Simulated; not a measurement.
Input

```yaml
crystal:
  lattice:
    - [0.0, 3.5857441637, 3.5857441637]
    - [3.5857441637, 0.0, 3.5857441637]
    - [3.5857441637, 3.5857441637, 0.0]
  atoms:
    - { symbol: Sb, position: [0.125, 0.125, 0.125] }
    - { symbol: Sb, position: [0.875, 0.875, 0.875] }
hamiltonian:
  xc: rpbe
  pseudopotentials:
    kind: paw
    paw:
      Sb: "pseudopotentials/Sb.paw"
basis:
  ecutwfc: 420
  fft_grid_basis: typed
kpoints:
  mp_grid: { grid: [9, 9, 9], shift: [0, 0, 0] }
magnetization:
  spin_polarized: false
scf:
  occupations: { method: fermi_dirac, width: 0.1 }
  lower_state_search: "off"
output:
  stress: true
```

Terminal output

```
Engine: dft, x86_64-unknown-linux-gnu
Pseudopotentials: kind: paw
Pseudopotential: Sb, paw, valence charge 15, recommended cutoff 420 eV (normal) 
Functional definition: RPBE
  parameter kappa = 0.804
  parameter beta = 0.06672455060314922
  exchange = rpbe_x(kappa = kappa, mu = beta*pi^2/3)
  correlation = pbe_c(beta = beta)
Crystal: 2 atoms, lattice volume = 92.208 Å³
Basis set: ecut = 420 eV, 1807 PW (Γ)
Bands: 19, of which v1, the nominal top of the filled ones, is band 15 counted from 1 (14 counted from 0)
Symmetry: 48 space group operations
Space group: Fd-3m (ITA 227), of the structure as read, at distance tolerance 4.5e-5 Å
k-points: 35 of 729
Non-local potential: Sb, projectors of the file, l = 0: 2, l = 1: 2, l = 2: 2, l = 3: 2
PAW form: soft (Blöchl's): semilocal exchange-correlation on the pseudo side does not see the compensation charge
PAW frozen core: Sb, regenerated for the run's functional, and the local potential with it (the file was generated under x = pbe(κ = 0.804, μ = 0.2195149727645171), c = pbe(β = 0.06672455060314922))
PAW one-centre angular grid: Sb, 590 points (default); XC on 64 Gauss nodes
Initial density: superposition of atomic densities (neutral atoms: chi_scale 0, normalization atom), corrected by the library's trained network
Initial wavefunctions: pseudopotential atomic-orbital guess
Functional: x = rpbe, c = pbe(β = 0.06672455060314922)
SCF iter   1: F=—  HF=-12985.873916 eV  |F-HF|=—  |Δ(HF+E_count)|=         —  Δρ=2.23e-3  dr2=4.89e-3  ethr=1.77e-3  ⟨swp⟩=6.3  Hψ=3428  notcnv=0
SCF iter   2: F=—  HF=-12985.873627 eV  |F-HF|=—  |Δ(HF+E_count)|=   2.90e-4  Δρ=1.37e-3  dr2=1.11e-3  ethr=1.63e-5  ⟨swp⟩=2.0  Hψ=1610  notcnv=0
SCF iter   3: F=—  HF=-12985.873144 eV  |F-HF|=—  |Δ(HF+E_count)|=   4.82e-4  Δρ=2.79e-4  dr2=1.86e-4  ethr=3.71e-6  ⟨swp⟩=2.0  Hψ=1197  notcnv=0
SCF iter   4: F=—  HF=-12985.873185 eV  |F-HF|=—  |Δ(HF+E_count)|=   4.07e-5  Δρ=1.09e-4  dr2=1.66e-5  ethr=6.21e-7  ⟨swp⟩=2.0  Hψ=847  notcnv=0
SCF iter   5: F=—  HF=-12985.873186 eV  |F-HF|=—  |Δ(HF+E_count)|=   7.05e-7  Δρ=2.21e-5  dr2=4.77e-7  ethr=5.54e-8  ⟨swp⟩=3.0  Hψ=1282  notcnv=0
SCF iter   6: F=-12985.873186 eV  HF=-12985.873186 eV  |F-HF|=9.73e-9  |Δ(HF+E_count)|=   1.36e-7  Δρ=1.05e-6  dr2=2.17e-9  ethr=3.33e-10  ⟨swp⟩=5.2  Hψ=2597  notcnv=0
SCF 1 converged in 6 iterations: F = -12985.873186 eV  dr2 = 2.17e-9
SCF converged after 6 iterations
Free energy (F): -12985.873186 eV
Harris-Foulkes:  -12985.873186 eV  (|F-HF|=9.73e-9)
Internal energy: -12985.829937 eV  (E = F + TS)
E sigma→0 (E₀):  -12985.851561 eV
Entropy (-TS):   -0.043249 eV (-21.624 meV/atom)
Fermi energy:    5.195964 eV
--- Per-component energies (eV) ---
  E_band       = -474.699324
  E_kinetic    = 409.560494
  E_local      = -4051.803646  (includes V_loc(G=0)·N_el)
  E_nonlocal   = 721.642881
  E_hartree    = 1809.936906
  E_xc         = -275.038093
  E_vxc        = -188.761455  (∫ρ·V_xc dr)
  E_paw        = -9166.472305  (= ΣΔE_a)
  E_vpaw       = -985.209679  (= ΣTr[D̂ρ^β])
  E_aug_tail   = -0.000003  (compensation charges beyond the density's cutoff)
  E_ewald      = -2433.636531
  E_core_change = -0.019642  (= ΣΔE_core)
  E_smearing   = -0.043249  (= −TS)
  E_closure    = -0.000000  (closes the sum)
  Σ components = -12985.873186   (vs F -12985.873186, Δ=0.00e0)
--- Stress (GPa, compression-positive) ---
       -1.056677      -0.000000       0.000000
       -0.000000      -1.056677      -0.000000
       -0.000000       0.000000      -1.056677
  P = ⅓ Tr σ = -1.0567 GPa (-10.567 kbar)
```

Cost: the RPBE equation of state behind this (2 atoms in its input) needed 9.1 s of wall time on 2 threads of Intel Xeon Platinum 8259CL (Skylake/Cascade Lake). The host was shared, so the time is rough. The program was a development build.
